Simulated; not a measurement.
**ThS (rocksalt): zero-pressure volume and bulk modulus with RPBE**

Aim: take the cell of ThS (rocksalt) to zero pressure with RPBE, then fit an equation of state.

Method: DFT RPBE, scalar-relativistic, plane waves, PAW.

21 further runs of the same task are left out: 1 that didn't finish, 20 set aside as unsound or not needed.

**1. Starting point**

Symmetry: Fm-3m, No. 225, cubic system. Conventional cell: a = 5.682 Å, b = 5.682 Å, c = 5.682 Å, α = 90.00°, β = 90.00°, γ = 90.00°. Th (site symmetry m-3m) is surrounded by 6 S at 2.84 Å. S (site symmetry m-3m) has 6 Th at 2.84 Å as nearest neighbours.

Coordinates:

```xyz
2
Lattice="0.0000 2.8410 2.8410 2.8410 0.0000 2.8410 2.8410 2.8410 0.0000" Properties=species:S:1:pos:R:3 pbc="T T T"
Th    2.8410    2.8410    2.8410
S     0.0000    0.0000    0.0000
```

At PBE, an earlier run found 2.35 GPa for this cell of 22.931 Å³/atom (8×8×8 mesh), a metal on this mesh.

**2. At the given cell**

Contents of input.yaml:

```yaml
crystal:
  lattice:
    - [0.0, 2.8409996151, 2.8409996151]
    - [2.8409996151, 0.0, 2.8409996151]
    - [2.8409996151, 2.8409996151, 0.0]
  atoms:
    - { symbol: Th, position: [0.5, 0.5, 0.5] }
    - { symbol: S, position: [0.0, 0.0, 0.0] }
basis:
  ecutwfc: 420
  ecutrho_ratio: 4
kpoints:
  mp_grid: { grid: [8, 8, 8] }
hamiltonian:
  xc: rpbe
scf:
  occupations: { method: gaussian, width: 0.05 }
output:
  forces: true
  stress: true
  eigenvalues: true
```

Started as:

```sh
dft run input.yaml --threads 4 --pin off --max-ram 6144MiB --backend cpu --events-out ev --progress --plain --runs-dir out
```

Standard output, shortened:

```text
Warning: RAYON_NUM_THREADS=4 ignored (pool sized by the plan → 4); use --threads N
[...]
Pseudopotentials: kind: paw
Pseudopotential: Th, paw, valence charge 12, recommended cutoff 420 eV (normal), Th.paw
Pseudopotential: S, paw, valence charge 6, recommended cutoff 420 eV (normal), S.paw
Functional definition: RPBE
[...]
Crystal: 2 atoms, lattice volume = 45.861 Å³
Basis set: ecut = 420 eV, 893 PW (Γ), exchange–correlation on 54×54×54 points (8 copies of the dense FFT grid, shifted against one another)
Bands: 13, of which v1, the nominal top of the filled ones, is band 9 counted from 1 (8 counted from 0)
Symmetry: 48 space group operations
Space group: Fm-3m (ITA 225), of the structure as read, at distance tolerance 3.6e-5 Å
k-points: 29 of 512
[...]
SCF iter   1: F=—  HF=-14160.883301 eV  |F-HF|=—  |Δ(HF+E_count)|=         —  Δρ=2.71e-3  dr2=9.58e-4  ethr=1.77e-3  ⟨swp⟩=4.8  Hψ=1947  notcnv=0
[...]
SCF iter   6: F=-14160.883544 eV  HF=-14160.883544 eV  |F-HF|=1.49e-9  |Δ(HF+E_count)|=   4.29e-8  Δρ=2.78e-6  dr2=2.45e-9  ethr=2.23e-10  ⟨swp⟩=2.3  Hψ=1467  notcnv=0
[...]
SCF converged after 6 iterations
Free energy (F): -14160.883544 eV
[...]
E sigma→0 (E₀):  -14160.881312 eV
Entropy (-TS):   -0.004463 eV (-2.232 meV/atom)
Fermi energy:    15.238698 eV
[...]
--- Forces (eV/Å), atoms counted from 1 ---
  atom   1  Th     0.00000000    -0.00000000     0.00000000
  atom   2  S     -0.00000000     0.00000000     0.00000000
[...]
--- Stress (GPa, compression-positive) ---
        4.254197       0.000000      -0.000000
       -0.000000       4.254197       0.000000
       -0.000000      -0.000000       4.254197
  P = ⅓ Tr σ = 4.2542 GPa (42.542 kbar)
--- Band table (eV; the first three rows and the last of 29) ---
  k-point 0: bands = ["-24.6065", "-2.3552", "-2.3552", "-2.3552", "0.2887", "11.0550", "11.0550", "11.0550", "14.7136", "14.7136", "14.7136", "15.9332", "15.9332"]
[...]
```

Wall time 0.63 s (4 threads of Arm Neoverse V1, shared host); peak memory 0.33 GiB.

In short: volume 22.931 Å³/atom, pressure 4.25 GPa, no gap.

**3. Stepping to 23.581 Å³/atom**

Changes to input.yaml since step 2:

```diff
@@ -2,5 +2,5 @@
   lattice:
-    - [0.0, 2.8409996151, 2.8409996151]
-    - [2.8409996151, 0.0, 2.8409996151]
-    - [2.8409996151, 2.8409996151, 0.0]
+    - [0.0, 2.8676077887, 2.8676077887]
+    - [2.8676077887, 0.0, 2.8676077887]
+    - [2.8676077887, 2.8676077887, 0.0]
   atoms:
```

Started as:

```sh
dft run input.yaml --threads 4 --pin off --max-ram 6144MiB --backend cpu --events-out ev --progress --plain --runs-dir out
```

Standard output, shortened:

```text
Warning: RAYON_NUM_THREADS=4 ignored (pool sized by the plan → 4); use --threads N
[...]
Pseudopotentials: kind: paw
Pseudopotential: Th, paw, valence charge 12, recommended cutoff 420 eV (normal), Th.paw
Pseudopotential: S, paw, valence charge 6, recommended cutoff 420 eV (normal), S.paw
Functional definition: RPBE
[...]
Crystal: 2 atoms, lattice volume = 47.162 Å³
Basis set: ecut = 420 eV, 941 PW (Γ), exchange–correlation on 60×60×60 points (8 copies of the dense FFT grid, shifted against one another)
Bands: 13, of which v1, the nominal top of the filled ones, is band 9 counted from 1 (8 counted from 0)
Symmetry: 48 space group operations
Space group: Fm-3m (ITA 225), of the structure as read, at distance tolerance 3.6e-5 Å
k-points: 29 of 512
[...]
SCF iter   1: F=—  HF=-14160.903249 eV  |F-HF|=—  |Δ(HF+E_count)|=         —  Δρ=2.72e-3  dr2=9.56e-4  ethr=1.77e-3  ⟨swp⟩=4.6  Hψ=1927  notcnv=0
[...]
SCF iter   6: F=-14160.903742 eV  HF=-14160.903742 eV  |F-HF|=7.35e-10  |Δ(HF+E_count)|=   3.82e-8  Δρ=1.82e-6  dr2=1.06e-9  ethr=1.10e-10  ⟨swp⟩=3.0  Hψ=1450  notcnv=0
[...]
SCF converged after 6 iterations
Free energy (F): -14160.903742 eV
[...]
E sigma→0 (E₀):  -14160.901536 eV
Entropy (-TS):   -0.004412 eV (-2.206 meV/atom)
Fermi energy:    14.805847 eV
[...]
--- Forces (eV/Å), atoms counted from 1 ---
  atom   1  Th     0.00000000    -0.00000000     0.00000000
  atom   2  S     -0.00000000    -0.00000000    -0.00000000
[...]
--- Stress (GPa, compression-positive) ---
        0.807432       0.000000      -0.000000
        0.000000       0.807432       0.000000
        0.000000       0.000000       0.807432
  P = ⅓ Tr σ = 0.8074 GPa (8.074 kbar)
--- Band table (eV; the first three rows and the last of 29) ---
  k-point 0: bands = ["-25.1388", "-2.8882", "-2.8882", "-2.8882", "-0.0751", "10.6458", "10.6458", "10.6458", "14.3081", "14.3081", "14.3081", "15.4076", "15.4864"]
[...]
```

Wall time 0.64 s (4 threads of Arm Neoverse V1, shared host); peak memory 0.33 GiB.

Read off: volume 23.581 Å³/atom, pressure 0.81 GPa, a metal on this mesh.

**4. Stepping to 23.749 Å³/atom**

Changes to input.yaml since step 3:

```diff
@@ -2,5 +2,5 @@
   lattice:
-    - [0.0, 2.8676077887, 2.8676077887]
-    - [2.8676077887, 0.0, 2.8676077887]
-    - [2.8676077887, 2.8676077887, 0.0]
+    - [0.0, 2.8743962757, 2.8743962757]
+    - [2.8743962757, 0.0, 2.8743962757]
+    - [2.8743962757, 2.8743962757, 0.0]
   atoms:
```

Started as:

```sh
dft run input.yaml --threads 4 --pin off --max-ram 6144MiB --backend cpu --events-out ev --progress --plain --runs-dir out
```

Standard output, shortened:

```text
Warning: RAYON_NUM_THREADS=4 ignored (pool sized by the plan → 4); use --threads N
[...]
Pseudopotentials: kind: paw
Pseudopotential: Th, paw, valence charge 12, recommended cutoff 420 eV (normal), Th.paw
Pseudopotential: S, paw, valence charge 6, recommended cutoff 420 eV (normal), S.paw
Functional definition: RPBE
[...]
Crystal: 2 atoms, lattice volume = 47.497 Å³
Basis set: ecut = 420 eV, 941 PW (Γ), exchange–correlation on 60×60×60 points (8 copies of the dense FFT grid, shifted against one another)
Bands: 13, of which v1, the nominal top of the filled ones, is band 9 counted from 1 (8 counted from 0)
Symmetry: 48 space group operations
Space group: Fm-3m (ITA 225), of the structure as read, at distance tolerance 3.6e-5 Å
k-points: 29 of 512
[...]
SCF iter   1: F=—  HF=-14160.903977 eV  |F-HF|=—  |Δ(HF+E_count)|=         —  Δρ=2.72e-3  dr2=9.59e-4  ethr=1.77e-3  ⟨swp⟩=4.5  Hψ=1926  notcnv=0
[...]
SCF iter   6: F=-14160.904583 eV  HF=-14160.904583 eV  |F-HF|=6.02e-10  |Δ(HF+E_count)|=   3.56e-8  Δρ=1.70e-6  dr2=8.76e-10  ethr=9.68e-11  ⟨swp⟩=2.7  Hψ=1433  notcnv=0
[...]
SCF converged after 6 iterations
Free energy (F): -14160.904583 eV
[...]
E sigma→0 (E₀):  -14160.902383 eV
Entropy (-TS):   -0.004400 eV (-2.200 meV/atom)
Fermi energy:    14.697400 eV
[...]
--- Forces (eV/Å), atoms counted from 1 ---
  atom   1  Th     0.00000000     0.00000000    -0.00000000
  atom   2  S     -0.00000000    -0.00000000    -0.00000000
[...]
--- Stress (GPa, compression-positive) ---
        0.000449       0.000000      -0.000000
        0.000000       0.000449      -0.000000
        0.000000       0.000000       0.000449
  P = ⅓ Tr σ = 0.0004 GPa (0.004 kbar)
--- Band table (eV; the first three rows and the last of 29) ---
  k-point 0: bands = ["-25.2723", "-3.0218", "-3.0218", "-3.0218", "-0.1654", "10.5438", "10.5438", "10.5438", "14.2065", "14.2065", "14.2065", "15.2518", "15.3746"]
[...]
```

It took 0.63 s on 4 threads of Arm Neoverse V1, shared host; peak memory 0.33 GiB.

In short: volume 23.749 Å³/atom, pressure 0.00 GPa, metallic.

**5. Volume × 0.98 of the new zero**

Changes to input.yaml since step 4:

```diff
@@ -2,5 +2,5 @@
   lattice:
-    - [0.0, 2.8743962757, 2.8743962757]
-    - [2.8743962757, 0.0, 2.8743962757]
-    - [2.8743962757, 2.8743962757, 0.0]
+    - [0.0, 2.8551044443, 2.8551044443]
+    - [2.8551044443, 0.0, 2.8551044443]
+    - [2.8551044443, 2.8551044443, 0.0]
   atoms:
```

Started as:

```sh
dft run input.yaml --threads 4 --pin off --max-ram 6144MiB --backend cpu --events-out ev --progress --plain --runs-dir out
```

Standard output, shortened:

```text
Warning: RAYON_NUM_THREADS=4 ignored (pool sized by the plan → 4); use --threads N
[...]
Pseudopotentials: kind: paw
Pseudopotential: Th, paw, valence charge 12, recommended cutoff 420 eV (normal), Th.paw
Pseudopotential: S, paw, valence charge 6, recommended cutoff 420 eV (normal), S.paw
Functional definition: RPBE
[...]
Crystal: 2 atoms, lattice volume = 46.547 Å³
Basis set: ecut = 420 eV, 941 PW (Γ), exchange–correlation on 54×54×54 points (8 copies of the dense FFT grid, shifted against one another)
Bands: 13, of which v1, the nominal top of the filled ones, is band 9 counted from 1 (8 counted from 0)
Symmetry: 48 space group operations
Space group: Fm-3m (ITA 225), of the structure as read, at distance tolerance 3.6e-5 Å
k-points: 29 of 512
[...]
SCF iter   1: F=—  HF=-14160.897290 eV  |F-HF|=—  |Δ(HF+E_count)|=         —  Δρ=2.72e-3  dr2=9.55e-4  ethr=1.77e-3  ⟨swp⟩=4.7  Hψ=1929  notcnv=0
[...]
SCF iter   6: F=-14160.897688 eV  HF=-14160.897688 eV  |F-HF|=1.13e-9  |Δ(HF+E_count)|=   3.89e-8  Δρ=2.50e-6  dr2=2.10e-9  ethr=1.56e-10  ⟨swp⟩=3.1  Hψ=1452  notcnv=0
[...]
SCF converged after 6 iterations
Free energy (F): -14160.897688 eV
[...]
E sigma→0 (E₀):  -14160.895470 eV
Entropy (-TS):   -0.004434 eV (-2.217 meV/atom)
Fermi energy:    15.007691 eV
[...]
--- Forces (eV/Å), atoms counted from 1 ---
  atom   1  Th     0.00000000    -0.00000000     0.00000000
  atom   2  S     -0.00000000     0.00000000     0.00000000
[...]
--- Stress (GPa, compression-positive) ---
        2.369747      -0.000000       0.000000
       -0.000000       2.369747      -0.000000
        0.000000      -0.000000       2.369747
  P = ⅓ Tr σ = 2.3697 GPa (23.697 kbar)
--- Band table (eV; the first three rows and the last of 29) ---
  k-point 0: bands = ["-24.8905", "-2.6397", "-2.6397", "-2.6397", "0.0940", "10.8361", "10.8361", "10.8361", "14.4972", "14.4972", "14.4972", "15.6946", "15.6946"]
[...]
```

It took 0.62 s on 4 threads of Arm Neoverse V1, shared host; peak memory 0.33 GiB.

In short: volume 23.274 Å³/atom, pressure 2.37 GPa, no gap.

**6. Volume × 1.02 of the new zero**

Changes to input.yaml since step 5:

```diff
@@ -2,5 +2,5 @@
   lattice:
-    - [0.0, 2.8551044443, 2.8551044443]
-    - [2.8551044443, 0.0, 2.8551044443]
-    - [2.8551044443, 2.8551044443, 0.0]
+    - [0.0, 2.8934325674, 2.8934325674]
+    - [2.8934325674, 0.0, 2.8934325674]
+    - [2.8934325674, 2.8934325674, 0.0]
   atoms:
```

Started as:

```sh
dft run input.yaml --threads 4 --pin off --max-ram 6144MiB --backend cpu --events-out ev --progress --plain --runs-dir out
```

Standard output, shortened:

```text
Warning: RAYON_NUM_THREADS=4 ignored (pool sized by the plan → 4); use --threads N
[...]
Pseudopotentials: kind: paw
Pseudopotential: Th, paw, valence charge 12, recommended cutoff 420 eV (normal), Th.paw
Pseudopotential: S, paw, valence charge 6, recommended cutoff 420 eV (normal), S.paw
Functional definition: RPBE
[...]
Crystal: 2 atoms, lattice volume = 48.447 Å³
Basis set: ecut = 420 eV, 941 PW (Γ), exchange–correlation on 60×60×60 points (8 copies of the dense FFT grid, shifted against one another)
Bands: 13, of which v1, the nominal top of the filled ones, is band 9 counted from 1 (8 counted from 0)
Symmetry: 48 space group operations
Space group: Fm-3m (ITA 225), of the structure as read, at distance tolerance 3.6e-5 Å
k-points: 29 of 512
[...]
SCF iter   1: F=—  HF=-14160.897416 eV  |F-HF|=—  |Δ(HF+E_count)|=         —  Δρ=2.74e-3  dr2=9.82e-4  ethr=1.77e-3  ⟨swp⟩=4.4  Hψ=1922  notcnv=0
[...]
the search or the solves at the SCF's close seem to have found levels that the self-consistency loop had missed (the run counts 1). By its estimate they hold under 1e-12 electrons; where the run keeps them, the occupations were computed again with them
[...]
SCF converged after 6 iterations
Free energy (F): -14160.898188 eV
[...]
E sigma→0 (E₀):  -14160.896002 eV
Entropy (-TS):   -0.004373 eV (-2.186 meV/atom)
Fermi energy:    14.397461 eV
[...]
--- Forces (eV/Å), atoms counted from 1 ---
  atom   1  Th     0.00000000    -0.00000000     0.00000000
  atom   2  S     -0.00000000     0.00000000    -0.00000000
[...]
--- Stress (GPa, compression-positive) ---
       -2.118090       0.000000       0.000000
        0.000000      -2.118090      -0.000000
        0.000000       0.000000      -2.118090
  P = ⅓ Tr σ = -2.1181 GPa (-21.181 kbar)
--- Band table (eV; the first three rows and the last of 29) ---
  k-point 0: bands = ["-25.6415", "-3.3910", "-3.3910", "-3.3910", "-0.4139", "10.2630", "10.2630", "10.2630", "13.9255", "13.9255", "13.9255", "14.8229", "15.0594"]
[...]
```

It took 0.72 s on 4 threads of Arm Neoverse V1, shared host; peak memory 0.34 GiB.

Read off: volume 24.224 Å³/atom, pressure -2.12 GPa, no gap.

**7. Volume × 0.96 of the new zero**

Changes to input.yaml since step 6:

```diff
@@ -2,5 +2,5 @@
   lattice:
-    - [0.0, 2.8934325674, 2.8934325674]
-    - [2.8934325674, 0.0, 2.8934325674]
-    - [2.8934325674, 2.8934325674, 0.0]
+    - [0.0, 2.8355483206, 2.8355483206]
+    - [2.8355483206, 0.0, 2.8355483206]
+    - [2.8355483206, 2.8355483206, 0.0]
   atoms:
```

Started as:

```sh
dft run input.yaml --threads 4 --pin off --max-ram 6144MiB --backend cpu --events-out ev --progress --plain --runs-dir out
```

Standard output, shortened:

```text
Warning: RAYON_NUM_THREADS=4 ignored (pool sized by the plan → 4); use --threads N
[...]
Pseudopotentials: kind: paw
Pseudopotential: Th, paw, valence charge 12, recommended cutoff 420 eV (normal), Th.paw
Pseudopotential: S, paw, valence charge 6, recommended cutoff 420 eV (normal), S.paw
Functional definition: RPBE
[...]
Crystal: 2 atoms, lattice volume = 45.598 Å³
Basis set: ecut = 420 eV, 893 PW (Γ), exchange–correlation on 54×54×54 points (8 copies of the dense FFT grid, shifted against one another)
Bands: 13, of which v1, the nominal top of the filled ones, is band 9 counted from 1 (8 counted from 0)
Symmetry: 48 space group operations
Space group: Fm-3m (ITA 225), of the structure as read, at distance tolerance 3.6e-5 Å
k-points: 29 of 512
[...]
SCF iter   1: F=—  HF=-14160.875701 eV  |F-HF|=—  |Δ(HF+E_count)|=         —  Δρ=2.71e-3  dr2=9.61e-4  ethr=1.77e-3  ⟨swp⟩=4.7  Hψ=1938  notcnv=0
[...]
SCF iter   6: F=-14160.875935 eV  HF=-14160.875935 eV  |F-HF|=1.40e-9  |Δ(HF+E_count)|=   4.49e-8  Δρ=2.80e-6  dr2=2.60e-9  ethr=2.43e-10  ⟨swp⟩=2.3  Hψ=1468  notcnv=0
[...]
SCF converged after 6 iterations
Free energy (F): -14160.875935 eV
[...]
E sigma→0 (E₀):  -14160.873697 eV
Entropy (-TS):   -0.004475 eV (-2.237 meV/atom)
Fermi energy:    15.328933 eV
[...]
--- Forces (eV/Å), atoms counted from 1 ---
  atom   1  Th     0.00000000    -0.00000000    -0.00000000
  atom   2  S     -0.00000000     0.00000000    -0.00000000
[...]
--- Stress (GPa, compression-positive) ---
        5.017813      -0.000000      -0.000000
        0.000000       5.017813      -0.000000
        0.000000      -0.000000       5.017813
  P = ⅓ Tr σ = 5.0178 GPa (50.178 kbar)
--- Band table (eV; the first three rows and the last of 29) ---
  k-point 0: bands = ["-24.4957", "-2.2440", "-2.2440", "-2.2440", "0.3651", "11.1407", "11.1407", "11.1407", "14.7982", "14.7982", "14.7982", "16.0264", "16.0264"]
[...]
```

Wall time 0.62 s (4 threads of Arm Neoverse V1, shared host); peak memory 0.33 GiB.

Result: volume 22.799 Å³/atom, pressure 5.02 GPa, a metal on this mesh.

**8. Volume × 1.04 of the new zero**

Changes to input.yaml since step 7:

```diff
@@ -2,5 +2,5 @@
   lattice:
-    - [0.0, 2.8355483206, 2.8355483206]
-    - [2.8355483206, 0.0, 2.8355483206]
-    - [2.8355483206, 2.8355483206, 0.0]
+    - [0.0, 2.912221617, 2.912221617]
+    - [2.912221617, 0.0, 2.912221617]
+    - [2.912221617, 2.912221617, 0.0]
   atoms:
```

Started as:

```sh
dft run input.yaml --threads 4 --pin off --max-ram 6144MiB --backend cpu --events-out ev --progress --plain --runs-dir out
```

Standard output, shortened:

```text
Warning: RAYON_NUM_THREADS=4 ignored (pool sized by the plan → 4); use --threads N
[...]
Pseudopotentials: kind: paw
Pseudopotential: Th, paw, valence charge 12, recommended cutoff 420 eV (normal), Th.paw
Pseudopotential: S, paw, valence charge 6, recommended cutoff 420 eV (normal), S.paw
Functional definition: RPBE
[...]
Crystal: 2 atoms, lattice volume = 49.397 Å³
Basis set: ecut = 420 eV, 941 PW (Γ), exchange–correlation on 60×60×60 points (8 copies of the dense FFT grid, shifted against one another)
Bands: 13, of which v1, the nominal top of the filled ones, is band 9 counted from 1 (8 counted from 0)
Symmetry: 48 space group operations
Space group: Fm-3m (ITA 225), of the structure as read, at distance tolerance 3.7e-5 Å
k-points: 29 of 512
[...]
SCF iter   1: F=—  HF=-14160.878986 eV  |F-HF|=—  |Δ(HF+E_count)|=         —  Δρ=2.75e-3  dr2=1.03e-3  ethr=1.77e-3  ⟨swp⟩=4.3  Hψ=1921  notcnv=0
[...]
SCF iter   6: F=-14160.879911 eV  HF=-14160.879911 eV  |F-HF|=4.57e-10  |Δ(HF+E_count)|=   3.55e-8  Δρ=1.43e-6  dr2=5.43e-10  ethr=7.58e-11  ⟨swp⟩=2.2  Hψ=1412  notcnv=0
[...]
SCF converged after 6 iterations
Free energy (F): -14160.879911 eV
[...]
E sigma→0 (E₀):  -14160.877734 eV
Entropy (-TS):   -0.004354 eV (-2.177 meV/atom)
Fermi energy:    14.107333 eV
[...]
--- Forces (eV/Å), atoms counted from 1 ---
  atom   1  Th     0.00000000     0.00000000     0.00000000
  atom   2  S     -0.00000000    -0.00000000     0.00000000
[...]
--- Stress (GPa, compression-positive) ---
       -4.011678      -0.000000       0.000000
       -0.000000      -4.011678       0.000000
       -0.000000       0.000000      -4.011678
  P = ⅓ Tr σ = -4.0117 GPa (-40.117 kbar)
--- Band table (eV; the first three rows and the last of 29) ---
  k-point 0: bands = ["-25.9988", "-3.7479", "-3.7479", "-3.7479", "-0.6522", "9.9930", "9.9930", "9.9930", "13.6538", "13.6538", "13.6538", "14.4105", "14.7538"]
[...]
```

It took 0.64 s on 4 threads of Arm Neoverse V1, shared host; peak memory 0.34 GiB.

Result: volume 24.699 Å³/atom, pressure -4.01 GPa, metallic.

**9. Energy and pressure against volume**

Energies have the smearing extrapolated to zero and count from the lowest point.

| volume (Å³/atom) | energy (meV/atom) | pressure (GPa) |
| --- | --- | --- |
| 22.799 | 14.34 | 5.02 |
| 23.274 | 3.46 | 2.37 |
| 23.749 | 0.00 | 0.00 |
| 24.224 | 3.19 | -2.12 |
| 24.699 | 12.32 | -4.01 |

volume (Å³/atom), energy (meV/atom) and a bar:
```
    22.80       14.3 ##############################
    23.27        3.5 #######
    23.75        0.0 
    24.22        3.2 #######
    24.70       12.3 ##########################
```

**10. Summary of results**

| quantity | value |
| --- | --- |
| V0 | 23.749 Å³/atom |
| B0 | 112 GPa |
| gap on the mesh | none (metal) |
| time in all | 4.5 s |

In words: RPBE puts the minimum at 23.75 Å³/atom, +3.6 % from the cell given, which stood at 2.4 GPa under PBE, with a bulk modulus of 112 GPa. The PAW datasets were made for PBE. Spin–orbit coupling is left out, though the cell holds Th; in elements this heavy it can shift levels and gaps by tenths of an eV.
